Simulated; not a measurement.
Theory: DFT PBE, scalar-relativistic, plane waves, PAW. All cells share a 420 eV cutoff and Γ-centred k meshes spaced about 0.3 Å⁻¹ or finer (0.25 for metals, 2π included). No spin polarisation.

Relaxed structures of TaGe₃Pt₂, with energies over the first row. Coordination counts Ge atoms around Pt and Ta (those within 1.25 times the shortest such distance or 1.15 times the sum of covalent radii; a plus sign parts nearer from farther groups).

```tsv
#	form	sites	V (Å³/atom)	coordination	ΔE (meV/atom)
1	P-4m2	Ta 1b; Ge 1a, 1c, 1d; Pt 2g	19.0	Ta 6, Pt 6	0
2	P-4m2	Ta 1a; Ge 2g, 1b; Pt 2g	17.1	Ta 4+4, Pt 7	142
```

A further structure, relaxed alike:

```
CELL_PARAMETERS angstrom
6.09365 0.00000 0.00000
0.00000 6.09365 0.00000
0.00000 0.00000 6.09365
ATOMIC_POSITIONS crystal
Ta 0.50000 0.50000 0.50000
Ta 0.00000 0.00000 0.00000
Ge 0.00000 0.50000 0.00000
Ge 0.50000 0.00000 0.00000
Ge 0.00000 0.50000 0.50000
Ge 0.00000 0.00000 0.50000
Ge 0.50000 0.00000 0.50000
Ge 0.50000 0.50000 0.00000
Pt 0.75000 0.75000 0.25000
Pt 0.75000 0.25000 0.75000
Pt 0.25000 0.75000 0.75000
Pt 0.25000 0.25000 0.25000
```

Problem. Place it among the others.

Solution. It falls between rows 1 and 2, 69 meV/atom above row 1, with space group Pn-3m (No. 224) and 18.9 Å³/atom. Counting Ge atoms around Pt and Ta, this cell and row 1 both have Ta 6, Pt 6. Around Ta lie 4 Pt at 2.64 Å and 6 Ge at 3.05 Å; around Ge lie 4 Pt at 2.64 Å, 2 Ta at 3.05 Å and 4 Ge at 3.05 Å; Pt has 2 Ta at 2.64 Å and 6 Ge at 2.64 Å.

These runs have no spin–orbit coupling, which can matter for Pt and Ta. With atoms moved at random, row 1 came back. Row 2 and the further cell had no clear such test and can be saddle points.

Wall time of the runs, where recorded: PBE cell relaxation (3 runs, 6 to 12 atoms), 1.9 to 2.6 min each on one thread; PBE phonon run, 12 min on 3 threads. They ran on Intel Xeon Platinum 8375C (Ice Lake). Launch command of the longest: `dft run input.yaml --threads 3 --pin off --max-ram 7680MiB --backend cpu --events-out ev --progress --plain --runs-dir out`. The times give a sense of scale, and aren't a controlled comparison. The hosts were shared with other jobs. The program was a development build.
